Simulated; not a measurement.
# SrO: a single-point run

Aim: a sound single-point run of SrO. The structure is shown as the input types it. The cell is built on a prototype (CsCl type) and needn't be the phase found in nature.

Method: density functional or hybrid calculation with the settings of its input, plane waves (as first typed).

3 further runs of the same task are left out: 3 that didn't finish.

### 1 The starting structure

Symmetry: Pm-3m, No. 221, cubic system. Conventional cell: a = 3.103 Å, b = 3.103 Å, c = 3.103 Å, α = 90.00°, β = 90.00°, γ = 90.00°. Around Sr (site symmetry m-3m) lie 8 O at 2.69 Å. O (site symmetry m-3m) is surrounded by 8 Sr at 2.69 Å.

As a file:

```
CELL_PARAMETERS angstrom
3.10287 0.00000 0.00000
0.00000 3.10287 0.00000
0.00000 0.00000 3.10287
ATOMIC_POSITIONS crystal
Sr 0.00000 0.00000 0.00000
O 0.50000 0.50000 0.50000
```

### 2 The run

The input, input.yaml:

```yaml
crystal:
  lattice:
    - [3.1028650697, 0.0, 0.0]
    - [0.0, 3.1028650697, 0.0]
    - [0.0, 0.0, 3.1028650697]
  atoms:
    - { symbol: Sr, position: [0.0, 0.0, 0.0] }
    - { symbol: O, position: [0.5, 0.5, 0.5] }
kpoints:
  mp_grid: { grid: [6, 6, 6] }
hamiltonian:
  xc: pbe
scf:
  occupations: { method: fixed }
  n_extra_bands: 4
  mixing: { beta: 0.005 }
  max_iter: 90
output:
  forces: true
  stress: true
  eigenvalues: true
```

Launch:

```bash
$ dft run input.yaml --threads 4 --pin off --max-ram 3686MiB --backend cpu --events-out ev --progress --plain --runs-dir out
```

**Question.** How will this run end, and is anything wrong with its input?

This run ends as converged. Convergence says nothing about whether the input makes sense.

Look at the input: scf.mixing.beta is 0.005. What could go wrong: mixing too weak. Here it converged all the same; such a setting changes the road, not the converged state.

To check: delete scf.mixing.beta (the default then holds).

Of two timed runs behind this (inputs of 2 atoms), the shorter needed 1.5 s of wall time and the longer 3.5 s, on 4 threads (processor not recorded). For example: PBE single point, 1.5 s. The program was a development build.
